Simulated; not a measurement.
# Bands of YbO

```xyz
2
Lattice="0.0000 2.4093 2.4093 2.4093 0.0000 2.4093 2.4093 2.4093 0.0000" Properties=species:S:1:pos:R:3 pbc="T T T"
Yb    0.0000    0.0000    0.0000
O     2.4093    2.4093    2.4093
```

Atoms are numbered in the order listed.

The cell was built from the rocksalt type and relaxed in the same program, and has space group Fm-3m; it needn't be a known or the stable phase.

Semilocal functionals without a Hubbard term describe localised f shells poorly; where the shell is localised, the real material differs.

All numbers below come from DFT, PBE, all-electron LAPW, Dirac equation with spin-orbit coupling.

Sampling and basis: a Γ-centred 15×15×15 k mesh, Fermi–Dirac smearing of 0.05 eV, basis error target 0.25 meV/atom, no spin polarisation.

Points in fractions of the reciprocal vectors of this cell: Γ (0, 0, 0), X (0.5, 0, 0.5), U (0.625, 0.25, 0.625), K (0.375, 0.375, 0.75), L (0.5, 0.5, 0.5), W (0.5, 0.25, 0.75). The path joins them by straight lines in the order Γ–X–U–K–Γ–L–W–X; legs that retrace an earlier one aren't tabulated. Energies are in eV from the Fermi level.

Problem. Metal or insulator at this level of theory?

Solution. No gap opens: metallic or semimetallic.

Problem. Tabulate bands 45 to 51, counted from the lowest band of the run, along the path.

Solution. 
```tsv
k (1/Å)	point	band 45	band 46	band 47	band 48	band 49	band 50	band 51
0.00	Γ	-0.11	-0.11	-0.11	-0.11	0.01	0.01	2.15
0.26		-0.16	-0.16	-0.04	-0.04	0.00	0.00	1.74
0.52		-0.23	-0.23	-0.06	-0.06	0.81	0.81	1.13
0.78		-0.29	-0.29	-0.07	-0.07	0.04	0.04	2.39
1.04		-0.31	-0.31	-0.22	-0.22	-0.07	-0.07	3.67
1.30	X	-0.32	-0.32	-0.25	-0.25	-0.07	-0.07	4.36
1.40		-0.32	-0.32	-0.25	-0.25	-0.06	-0.06	4.43
1.49		-0.32	-0.32	-0.25	-0.25	-0.02	-0.02	4.63
1.58		-0.32	-0.32	-0.24	-0.24	0.10	0.10	4.94
1.67		-0.32	-0.32	-0.24	-0.24	0.40	0.40	4.90
1.76	U	-0.32	-0.32	-0.24	-0.24	0.88	0.88	4.37
1.92		-0.32	-0.32	-0.25	-0.25	1.30	1.30	3.77
2.08		-0.32	-0.32	-0.25	-0.25	1.99	1.99	2.86
2.24		-0.32	-0.32	-0.25	-0.25	1.99	1.99	2.86
2.40		-0.32	-0.32	-0.25	-0.25	1.30	1.30	3.77
2.56	K	-0.32	-0.32	-0.24	-0.24	0.88	0.88	4.37
2.84		-0.31	-0.31	-0.25	-0.25	2.57	2.57	3.07
3.12		-0.27	-0.27	-0.23	-0.23	2.26	2.26	2.92
3.39		-0.22	-0.22	-0.16	-0.16	1.64	1.64	1.95
3.67		-0.16	-0.16	-0.07	-0.07	0.15	0.15	2.05
3.95	Γ	-0.11	-0.11	-0.11	-0.11	0.01	0.01	2.15
4.17		-0.15	-0.15	-0.09	-0.09	0.01	0.01	2.16
4.40		-0.21	-0.21	-0.14	-0.14	1.20	1.20	2.18
4.62		-0.26	-0.26	-0.20	-0.20	2.38	2.38	2.70
4.85		-0.29	-0.29	-0.23	-0.23	2.70	2.70	4.04
5.08	L	-0.30	-0.30	-0.24	-0.24	2.86	2.86	4.63
5.26		-0.30	-0.30	-0.24	-0.24	2.84	2.84	4.03
5.44		-0.31	-0.31	-0.24	-0.24	2.75	2.75	3.28
5.63		-0.32	-0.32	-0.25	-0.25	2.55	2.55	2.70
5.81		-0.32	-0.32	-0.25	-0.25	2.34	2.34	2.37
6.00	W	-0.32	-0.32	-0.25	-0.25	2.25	2.25	2.27
6.13		-0.32	-0.32	-0.25	-0.25	1.32	1.32	3.29
6.26		-0.32	-0.32	-0.24	-0.24	0.55	0.55	4.35
6.39		-0.32	-0.32	-0.24	-0.24	0.08	0.08	4.81
6.52		-0.32	-0.32	-0.25	-0.25	-0.05	-0.05	4.49
6.65	X	-0.32	-0.32	-0.25	-0.25	-0.07	-0.07	4.36
```

Cost: the run behind this (2 atoms in its input) took 4.2 min of wall time on one thread of Intel Xeon 6975P-C (Granite Rapids), with a peak memory of 1.2 GiB. Launch command: `dft run input.yaml --threads 1 --pin off --max-ram 2048MiB --backend cpu --events-out ev --progress --plain --runs-dir out`. The host was shared, so the time is rough. The program was a development build.
